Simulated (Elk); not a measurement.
Band table of Ba (fcc type)

```
CELL_PARAMETERS angstrom
0.00000 3.16552 3.16552
3.16552 0.00000 3.16552
3.16552 3.16552 0.00000
ATOMIC_POSITIONS crystal
Ba 0.00000 0.00000 0.00000
```

The cell is a prototype at a set volume, not relaxed; it needn't be the stable phase.

All numbers are PBE results (with spin–orbit coupling) from Elk 11.2.3 (with local patches), with a Γ-centred 11×11×11 k mesh, Fermi–Dirac smearing of 0.082 eV, R·Kmax = 7.5, lmax = 8, sphere radii Ba 2.60 bohr, no spin polarisation. Methods: all-electron APW+lo with Dirac cores.

This run: fcc.

Elk adds spin–orbit coupling in a second variation, which leaves splittings of heavy p states low (gaps of thallium halides came out 0.2 eV above those of Dirac's equation). Elk's basis wasn't converged run by run.

Path points, in fractions of the reciprocal vectors: Γ (0.000, 0.000, 0.000), X (0.500, 0.000, 0.500), U (0.625, 0.250, 0.625), K (0.375, 0.375, 0.750), L (0.500, 0.500, 0.500), W (0.500, 0.250, 0.750). The distance column jumps between branches of the path. Levels in eV from the Fermi level; bands 13 to 38, counted from the lowest band of the run. The gap is zero.

```
# k(1/Å) point b13 b14 b15 b16 b17 b18 b19 b20 b21 b22 b23 b24 b25 b26 b27 b28 b29 b30 b31 b32 b33 b34 b35 b36 b37 b38
0.000 Γ -15.18 -15.18 -13.22 -13.22 -13.22 -13.22 -2.78 -2.78 1.73 1.73 1.73 1.73 1.81 1.81 3.31 3.31 3.31 3.31 4.53 4.53 5.69 5.69 5.69 5.69 5.75 5.75
0.142 - -15.19 -15.19 -13.24 -13.24 -13.23 -13.23 -2.66 -2.66 1.57 1.57 1.79 1.79 1.86 1.86 3.07 3.07 3.35 3.35 4.76 4.76 5.75 5.75 5.76 5.76 5.82 5.82
0.284 - -15.22 -15.22 -13.30 -13.30 -13.26 -13.26 -2.32 -2.32 1.17 1.17 1.98 1.98 2.06 2.06 2.51 2.51 3.48 3.48 5.27 5.27 5.89 5.89 5.92 5.92 5.99 5.99
0.425 - -15.26 -15.26 -13.38 -13.38 -13.29 -13.29 -1.81 -1.81 0.74 0.74 1.88 1.88 2.33 2.33 2.40 2.40 3.67 3.67 5.84 5.84 6.10 6.10 6.14 6.14 6.24 6.24
0.567 - -15.31 -15.31 -13.46 -13.46 -13.33 -13.33 -1.26 -1.26 0.36 0.36 1.45 1.45 2.78 2.78 2.87 2.87 3.92 3.92 6.29 6.29 6.32 6.32 6.35 6.35 6.46 6.46
0.709 - -15.35 -15.35 -13.53 -13.53 -13.37 -13.37 -0.90 -0.90 0.07 0.07 1.43 1.43 3.36 3.36 3.46 3.46 4.19 4.19 6.25 6.25 6.25 6.25 6.49 6.49 6.58 6.58
0.851 - -15.38 -15.38 -13.58 -13.58 -13.39 -13.39 -0.81 -0.81 -0.11 -0.11 1.77 1.77 4.04 4.04 4.15 4.15 4.42 4.42 5.60 5.60 5.70 5.70 6.33 6.33 6.68 6.68
0.992 X -15.39 -15.39 -13.59 -13.59 -13.41 -13.41 -0.81 -0.81 -0.17 -0.17 2.00 2.00 4.50 4.50 4.81 4.81 4.81 4.81 4.91 4.91 4.95 4.95 6.21 6.21 6.69 6.69
1.109 - -15.39 -15.39 -13.59 -13.59 -13.41 -13.41 -0.74 -0.74 -0.12 -0.12 1.88 1.88 4.03 4.03 4.65 4.65 4.75 4.75 5.05 5.05 5.39 5.39 6.30 6.30 6.72 6.72
1.226 - -15.39 -15.39 -13.58 -13.58 -13.42 -13.42 -0.56 -0.56 0.02 0.02 1.60 1.60 3.48 3.48 4.20 4.20 4.50 4.50 5.52 5.52 5.96 5.96 6.40 6.40 6.65 6.65
1.343 U -15.38 -15.38 -13.57 -13.57 -13.42 -13.42 -0.29 -0.29 0.16 0.16 1.28 1.28 3.01 3.01 3.86 3.86 4.15 4.15 6.14 6.14 6.38 6.38 6.49 6.49 6.56 6.56
1.951 K -15.38 -15.38 -13.57 -13.57 -13.42 -13.42 -0.29 -0.29 0.16 0.16 1.28 1.28 3.01 3.01 3.86 3.86 4.15 4.15 6.14 6.14 6.38 6.38 6.49 6.49 6.56 6.56
2.083 - -15.37 -15.37 -13.56 -13.56 -13.41 -13.41 0.03 0.03 0.18 0.18 0.98 0.98 2.61 2.61 3.71 3.71 3.91 3.91 6.33 6.33 6.51 6.51 6.67 6.67 6.69 6.69
2.214 - -15.36 -15.36 -13.55 -13.55 -13.38 -13.38 -0.25 -0.25 0.54 0.54 0.78 0.78 2.36 2.36 3.26 3.26 4.49 4.49 5.92 5.92 6.12 6.12 6.34 6.34 6.76 6.76
2.346 - -15.33 -15.33 -13.51 -13.51 -13.33 -13.33 -0.79 -0.79 0.71 0.71 1.00 1.00 2.27 2.27 2.84 2.84 4.85 4.85 5.57 5.57 5.90 5.90 6.13 6.13 6.68 6.68
2.477 - -15.29 -15.29 -13.45 -13.45 -13.30 -13.30 -1.38 -1.38 0.78 0.78 1.45 1.45 2.34 2.34 2.48 2.48 4.11 4.11 5.72 5.72 5.87 5.87 6.30 6.30 6.50 6.50
2.609 - -15.25 -15.25 -13.37 -13.37 -13.26 -13.26 -1.93 -1.93 0.99 0.99 1.79 1.79 2.17 2.17 2.56 2.56 3.53 3.53 5.56 5.56 5.60 5.60 6.19 6.19 6.53 6.53
2.741 - -15.21 -15.21 -13.30 -13.30 -13.24 -13.24 -2.38 -2.38 1.30 1.30 1.87 1.87 1.96 1.96 2.86 2.86 3.29 3.29 5.15 5.15 5.60 5.60 5.91 5.91 6.19 6.19
2.872 - -15.19 -15.19 -13.24 -13.24 -13.23 -13.23 -2.68 -2.68 1.61 1.61 1.78 1.78 1.84 1.84 3.17 3.17 3.29 3.29 4.72 4.72 5.66 5.66 5.76 5.76 5.87 5.87
3.004 Γ -15.18 -15.18 -13.22 -13.22 -13.22 -13.22 -2.78 -2.78 1.73 1.73 1.73 1.73 1.81 1.81 3.31 3.31 3.31 3.31 4.53 4.53 5.69 5.69 5.69 5.69 5.75 5.75
3.147 - -15.19 -15.19 -13.25 -13.25 -13.23 -13.23 -2.66 -2.66 1.59 1.59 1.78 1.78 1.85 1.85 3.21 3.21 3.22 3.22 4.75 4.75 5.61 5.61 5.83 5.83 5.87 5.87
3.290 - -15.22 -15.22 -13.32 -13.32 -13.24 -13.24 -2.31 -2.31 1.25 1.25 1.88 1.88 1.96 1.96 3.06 3.06 3.10 3.10 5.05 5.05 5.58 5.58 6.13 6.13 6.19 6.19
3.433 - -15.26 -15.26 -13.41 -13.41 -13.26 -13.26 -1.83 -1.83 0.96 0.96 1.87 1.87 1.97 1.97 3.16 3.16 3.23 3.23 4.85 4.85 6.05 6.05 6.44 6.44 6.52 6.52
3.577 - -15.30 -15.30 -13.49 -13.49 -13.27 -13.27 -1.35 -1.35 0.84 0.84 1.74 1.74 1.83 1.83 3.59 3.59 3.66 3.66 4.62 4.62 6.42 6.42 6.49 6.49 6.53 6.53
3.720 - -15.34 -15.34 -13.55 -13.55 -13.28 -13.28 -1.04 -1.04 0.94 0.94 1.62 1.62 1.71 1.71 4.14 4.14 4.21 4.21 4.54 4.54 6.09 6.09 6.11 6.11 6.41 6.41
3.863 L -15.35 -15.35 -13.57 -13.57 -13.29 -13.29 -0.95 -0.95 1.04 1.04 1.57 1.57 1.66 1.66 4.46 4.46 4.53 4.53 4.59 4.59 5.83 5.83 5.86 5.86 6.00 6.00
3.980 - -15.35 -15.35 -13.57 -13.57 -13.30 -13.30 -0.87 -0.87 0.93 0.93 1.52 1.52 1.70 1.70 4.42 4.42 4.50 4.50 4.84 4.84 5.55 5.55 5.90 5.90 6.28 6.28
4.097 - -15.36 -15.36 -13.57 -13.57 -13.33 -13.33 -0.63 -0.63 0.67 0.67 1.33 1.33 1.89 1.89 4.21 4.21 4.63 4.63 5.29 5.29 5.30 5.30 6.09 6.09 6.57 6.57
4.214 - -15.36 -15.36 -13.57 -13.57 -13.37 -13.37 -0.27 -0.27 0.38 0.38 1.10 1.10 2.18 2.18 3.91 3.91 4.84 4.84 5.21 5.21 5.78 5.78 6.39 6.39 6.73 6.73
4.331 - -15.37 -15.37 -13.56 -13.56 -13.41 -13.41 0.11 0.11 0.17 0.17 0.89 0.89 2.37 2.37 3.84 3.84 5.03 5.03 5.20 5.20 6.20 6.20 6.67 6.67 6.70 6.70
4.448 - -15.38 -15.38 -13.56 -13.56 -13.45 -13.45 -0.03 -0.03 0.51 0.51 0.75 0.75 2.24 2.24 4.29 4.29 5.15 5.15 5.20 5.20 6.12 6.12 6.51 6.51 6.73 6.73
4.565 W -15.39 -15.39 -13.56 -13.56 -13.46 -13.46 -0.08 -0.08 0.65 0.65 0.74 0.74 2.11 2.11 4.87 4.87 5.14 5.14 5.25 5.25 5.52 5.52 6.67 6.67 6.70 6.70
4.689 - -15.39 -15.39 -13.56 -13.56 -13.45 -13.45 -0.23 -0.23 0.34 0.34 1.11 1.11 2.40 2.40 4.86 4.86 5.08 5.08 5.24 5.24 5.50 5.50 6.65 6.65 6.71 6.71
4.813 - -15.39 -15.39 -13.58 -13.58 -13.43 -13.43 -0.52 -0.52 0.06 0.06 1.53 1.53 3.09 3.09 4.86 4.86 4.98 4.98 5.13 5.13 5.42 5.42 6.49 6.49 6.72 6.72
4.937 - -15.39 -15.39 -13.59 -13.59 -13.41 -13.41 -0.74 -0.74 -0.11 -0.11 1.86 1.86 3.91 3.91 4.84 4.84 4.90 4.90 4.98 4.98 5.23 5.23 6.31 6.31 6.74 6.74
5.061 X -15.39 -15.39 -13.59 -13.59 -13.41 -13.41 -0.81 -0.81 -0.17 -0.17 2.00 2.00 4.50 4.50 4.81 4.81 4.81 4.81 4.91 4.91 4.95 4.95 6.21 6.21 6.69 6.69
```

Cost: the Elk run behind this took 49 s (wall time) on one thread of Arm Neoverse V2. The command was `OMP_NUM_THREADS=1 elk`. The host was shared, so the time is rough.
